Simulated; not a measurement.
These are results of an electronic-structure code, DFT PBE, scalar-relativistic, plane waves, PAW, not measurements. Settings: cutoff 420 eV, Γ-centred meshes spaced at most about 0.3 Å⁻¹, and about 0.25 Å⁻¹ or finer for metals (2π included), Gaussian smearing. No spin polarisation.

All energies are static (0 K, no zero-point motion).

Compare these two cells of Ti4RuC, each relaxed at this level.

1.

```xyz
6
Lattice="3.0210 0.0000 0.0000 -1.5105 2.6163 0.0000 0.0000 0.0000 11.1048" Properties=species:S:1:pos:R:3 pbc="T T T"
Ti    0.0000    1.7442    6.7525
Ti    1.5105    0.8721    4.3523
Ti    0.0000    1.7442    1.9169
Ti    1.5105    0.8721    9.1879
Ru    0.0000    0.0000    0.0000
C     0.0000    0.0000    5.5524
```

2.

```xyz
6
Lattice="-1.5398 1.5398 9.0160 1.5398 -1.5398 9.0160 1.5398 1.5398 -9.0160" Properties=species:S:1:pos:R:3 pbc="T T T"
Ti    0.0000    0.0000    6.9410
Ti    0.0000    0.0000   11.1461
Ti    0.0000    0.0000    0.0437
Ti    0.0000    0.0000   14.1775
Ru    0.0000    0.0000    3.5679
C     0.0000    0.0000    9.0415
```

Question: Which form is favoured at zero pressure, and by what margin per atom?

Answer: Cell 2 is lower, by 148 meV/atom. Cell 1 has space group P-3m1 (No. 164), 14.6 Å³/atom and no gap on its mesh; cell 2 has space group I4mm (No. 107), 14.3 Å³/atom and no gap. In cell 1, around Ti on its first site lie 3 C at 2.12 Å and 12 Ti at 2.97–3.02 Å; Ru is surrounded by 6 Ti at 2.59 Å and 6 Ru at 3.02 Å; C has 6 Ti at 2.12 Å; 1 more site not described. In cell 2, Ti on its first site has 1 C at 2.10 Å, 4 Ti at 2.81 Å and 8 Ti at 3.04–3.08 Å; Ru has 8 Ti at 2.61–2.70 Å and 4 Ru at 3.08 Å; C has 6 Ti at 2.10–2.18 Å; 3 more sites not described. Both come from invented guesses. The lowest form computed isn't among them: it has space group P4/nmm (No. 129), 14.2 Å³/atom and lies 10 meV/atom below the best shown.

Cells relaxed within their symmetry can be saddle points. Some structure types and database cells were kept out of the candidates from the start, so a known form may be missing.
